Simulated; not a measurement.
# CoBr2: the cost of one run

Method: DFT PBEsol+U (U_eff = 8 eV on Co d), plane waves, PAW.

The COD entry's cell or inner coordinates are ideal or old and differ from later refinements, so a difference from it is no clean test against experiment.

## (1) Starting point

Symmetry: P-3m1, No. 164, trigonal system. The conventional cell has a = 3.728 Å, b = 3.728 Å, c = 6.169 Å, α = 90.00°, β = 90.00°, γ = 120.00°. Co (site symmetry -3m) has 6 Br at 2.65 Å as nearest neighbours. Br (site symmetry 3m) has 3 Co at 2.65 Å as nearest neighbours.

Structure file:

```
CELL_PARAMETERS angstrom
3.72800 0.00000 0.00000
-1.86400 3.22854 0.00000
0.00000 0.00000 6.16900
ATOMIC_POSITIONS crystal
Co 0.00000 0.00000 0.00000
Br 0.33333 0.66667 0.25000
Br 0.66667 0.33333 0.75000
```

An earlier series on this cell reached its lowest free state from «ferromagnetic start, free, natural orbitals of the symmetric run filled by rank», perhaps among other starts.

## (2) Spin-orbit coupling, direction held

input.yaml

```yaml
crystal:
  lattice:
    - [3.72799913, 0.0, 0.0]
    - [-1.86399957, 3.22854195, 0.0]
    - [0.0, 0.0, 6.1690005]
  atoms:
    - { symbol: Co, position: [0.0, 0.0, 0.0], spin: 3.0, spin_axis: [0.0, 0.0, 1.0] }
    - { symbol: Br, position: [0.3333333333, 0.6666666667, 0.25] }
    - { symbol: Br, position: [0.6666666667, 0.3333333333, 0.75] }
basis:
  ecutwfc: 420
  ecutrho_ratio: 4
kpoints:
  mp_grid: { grid: [6, 6, 3] }
hamiltonian:
  xc: pbesol
  hubbard:
    sites:
      - { site: 0, l: d, u_eff: 8.0, starting_ns: [{ occupation_matrix: s0 }] }
    occupation_matrices:
      s0:
        spinor_matrix:
          - [[0.97, 0.0], [0.0, 0.0], [0.0, 0.0], [0.0, 0.0], [0.0, 0.0], [0.0, 0.0], [0.0, 0.0], [0.0, 0.0], [0.0, 0.0], [0.0, 0.0]]
          - [[0.0, 0.0], [0.97, 0.0], [0.0, 0.0], [0.0, 0.0], [0.0, 0.0], [0.0, 0.0], [0.0, 0.0], [0.0, 0.0], [0.0, 0.0], [0.0, 0.0]]
          - [[0.0, 0.0], [0.0, 0.0], [0.97, 0.0], [0.0, 0.0], [0.0, 0.0], [0.0, 0.0], [0.0, 0.0], [0.0, 0.0], [0.0, 0.0], [0.0, 0.0]]
          - [[0.0, 0.0], [0.0, 0.0], [0.0, 0.0], [0.97, 0.0], [0.0, 0.0], [0.0, 0.0], [0.0, 0.0], [0.0, 0.0], [0.0, 0.0], [0.0, 0.0]]
          - [[0.0, 0.0], [0.0, 0.0], [0.0, 0.0], [0.0, 0.0], [0.97, 0.0], [0.0, 0.0], [0.0, 0.0], [0.0, 0.0], [0.0, 0.0], [0.0, 0.0]]
          - [[0.0, 0.0], [0.0, 0.0], [0.0, 0.0], [0.0, 0.0], [0.0, 0.0], [0.02, 0.0], [0.0, 0.0], [0.0, 0.0], [0.0, 0.0], [0.0, 0.0]]
          - [[0.0, 0.0], [0.0, 0.0], [0.0, 0.0], [0.0, 0.0], [0.0, 0.0], [0.0, 0.0], [0.56, 0.0], [0.0, 0.0], [0.0, 0.0], [-0.47053, 0.0]]
          - [[0.0, 0.0], [0.0, 0.0], [0.0, 0.0], [0.0, 0.0], [0.0, 0.0], [0.0, 0.0], [0.0, 0.0], [0.56, 0.0], [-0.47053, 0.0], [0.0, 0.0]]
          - [[0.0, 0.0], [0.0, 0.0], [0.0, 0.0], [0.0, 0.0], [0.0, 0.0], [0.0, 0.0], [0.0, 0.0], [-0.47053, 0.0], [0.43, 0.0], [0.0, 0.0]]
          - [[0.0, 0.0], [0.0, 0.0], [0.0, 0.0], [0.0, 0.0], [0.0, 0.0], [0.0, 0.0], [-0.47053, 0.0], [0.0, 0.0], [0.0, 0.0], [0.43, 0.0]]
    ns_hold: { iters: 8 }
scf:
  occupations: { method: gaussian, width: 0.05 }
  lower_state_search: "off"
  max_iter: 150
output:
  forces: true
  stress: true
  eigenvalues: true
  populations: true
  hubbard: { sites: [{ site: 0, l: d }] }
magnetization:
  noncollinear: true
  spin_orbit: true
  spin_locking: { lock_directions: true }
```

The typed matrices put 0.97 on the chosen orbitals and 0.02 on the others, and are held for 8 cycles. The lock stays on to the end, so the result is a constrained state. This run includes spin–orbit coupling.

Command:

```console
$ dft run input.yaml --threads 2 --pin off --max-ram 3072MiB --backend cpu --events-out ev --progress --plain --runs-dir out
```

Q: Estimate wall time and peak memory on 2 threads of Arm Neoverse V2, shared host.

About 30 s, with a peak of 0.57 GiB.
